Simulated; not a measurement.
# 7 guesses for Sb2O and where they end

The calculation used DFT PBE, scalar-relativistic, plane waves, PAW. All cells share a 420 eV cutoff and Γ-centred k meshes spaced at most about 0.3 Å⁻¹ (about 0.25 or finer for metals, 2π included). No spin polarisation in the final relaxations.

Each guess was relaxed in cell and atoms at zero pressure, within the symmetry of its start. Temperature and zero-point effects are left out. Coordination counts O atoms around Sb (those within 1.25 times the shortest such distance or 1.15 times the sum of covalent radii; the shortest distance is added where it is long for a bond).

| guess | made from | start group | V start (Å³/atom) | end group | V end (Å³/atom) | coordination at the end | gap on mesh (eV) | E over the lowest end (meV/atom) |
| --- | --- | --- | --- | --- | --- | --- | --- | --- |
| 1 | EuTl2 type | P6_3/mmc | 21.2 | P6_3/mmc | 21.8 | Sb 3 from 2.8 Å | 0 | 366 |
| 2 | Li2Pt type | P6/mmm | 24.2 | ? | ? | ? | ? | ? |
| 3 | MnAu2 type | I4/mmm | 21.8 | I4/mmm | 19.5 | Sb 4 from 2.7 Å | 0 | 292 |
| 4 | In2Ag type | I4/mcm | 21.4 | P4/mmm | 20.2 | Sb 4 from 2.7 Å | 0 | 261 |
| 5 | In2Pt type | Fm-3m | 22.2 | Fm-3m (anti-fluorite) | 20.5 | Sb 4 from 2.7 Å | 0 | 475 |
| 6 | Zr2N type | P4_2/mnm | 25.4 | P4_2/mnm | 22.4 | Sb 1 | 0 | 0 |
| 7 | FeSi2 type | P4/mmm | 20.4 | P4/mmm | 20.8 | Sb 4 from 2.7 Å | 0 | 350 |

Guess 2 as it starts:

```cif
data_structure
_symmetry_space_group_name_H-M 'P 1'
_symmetry_Int_Tables_number 1
_cell_length_a 5.0867
_cell_length_b 5.0867
_cell_length_c 3.2336
_cell_angle_alpha 90.000
_cell_angle_beta 90.000
_cell_angle_gamma 120.000
_cell_volume 72.46
loop_
_atom_site_label
_atom_site_type_symbol
_atom_site_fract_x
_atom_site_fract_y
_atom_site_fract_z
_atom_site_occupancy
Sb1 Sb 0.33333 0.66667 0.50000 1
Sb2 Sb 0.66667 0.33333 0.50000 1
O1 O 0.00000 0.00000 0.00000 1
```

Question: Predict the end of this guess and its energy over the lowest end.

Answer: It ends in space group P6/mmm (No. 191), with a = 4.869 Å, c = 3.023 Å, 20.7 Å³/atom and no gap. It lies 0.66 eV/atom over the lowest end, above guess 5 and so the highest of the set. Counting O atoms around Sb, this end has Sb 6 from 3.2 Å and the lowest (guess 6) has Sb 1. This end holds Sb–Sb bonds in all directions (shortest 2.81 Å); in the lowest (guess 6) the shortest Sb–Sb distance is 3.12 Å, near bonding range too.

```cif
data_structure
_symmetry_space_group_name_H-M 'P6/mmm'
_symmetry_Int_Tables_number 191
_cell_length_a 4.8686
_cell_length_b 4.8686
_cell_length_c 3.0228
_cell_angle_alpha 90.000
_cell_angle_beta 90.000
_cell_angle_gamma 120.000
_cell_volume 62.05
loop_
_atom_site_label
_atom_site_type_symbol
_atom_site_symmetry_multiplicity
_atom_site_Wyckoff_symbol
_atom_site_fract_x
_atom_site_fract_y
_atom_site_fract_z
_atom_site_occupancy
Sb1 Sb 2 d 0.33333 0.66667 0.50000 1
O1 O 1 a 0.00000 0.00000 0.00000 1
```

Formation energies are uncorrected and refer to the elements' standard structures at the same level (O₂ as a molecule).

Question: Is the lowest end bound against the elements?

Answer: Yes: its formation energy is −0.21 eV/atom. A negative formation energy is needed for stability but isn't enough: competing phases decide.

No dispersion correction is applied, so the spacing and binding between layers, chains or molecules are poorly described (P4_2/mnm, I4/mmm), and this can change margins and order among such cells. Spin–orbit coupling, which can matter for Sb, is left out. Cells relaxed within their symmetry can be saddle points. A lower structure may well exist outside this small set. Some types were kept out of the candidates beforehand, so the set may lack a known form.

Cost: 7 of the runs behind this (PBE cell relaxation; inputs of 3 to 6 atoms) needed 19 s to 3.5 min of wall time each (median 77 s), on one thread of Arm Neoverse V2. Launch command: `dft run input.yaml --threads 1 --pin off --max-ram 2560MiB --backend cpu --events-out ev --progress --plain --runs-dir out`. The hosts were shared, and the program was a development build.
